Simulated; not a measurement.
A crystal relaxed with r2SCAN in a PAW code has space group I-42d (No. 122) and a = 6.353 Å, c = 12.573 Å.

```csv
atom,site,x,y,z
Zn,4a,0.0000,0.0000,0.0000
Te,8d,0.2256,0.2500,0.1250
Xx,4b,0.5000,0.5000,0.0000
```

The r2SCAN gap is direct at Γ: 1.42 eV. HSE06 gives a direct gap of 1.81 eV at Γ. PBE gives a direct gap of 0.89 eV at Γ. Meshes: r2SCAN 6×6×6, HSE06 4×4×4, PBE 6×6×6.

Problem. Which element is Xx?
A. Hg
B. Mg
C. Cd

Solution. C. Xx is Cd: ZnCdTe2 as one 8-atom ordering (I-42d) on the zincblende lattice. Around Zn lie 4 Te at 2.65 Å; around Te lie 2 Zn at 2.65 Å and 2 Cd at 2.83 Å; around Cd lie 4 Te at 2.83 Å.

(Calculated; spin-unpolarised; the phase may be known or hypothetical.)

No spin-orbit coupling is included; it can move band edges with weight on the heavy atoms by tenths of an eV.

Cost: 6 timed runs behind this (inputs of 8 atoms) needed 44 s to 2.5 min of wall time each (median 1.8 min), on 2 threads of AMD EPYC 7R13 (Zen 3), plus one NVIDIA H100 GPU for 2 of the runs. The hosts were shared with other jobs. The program was a development build.
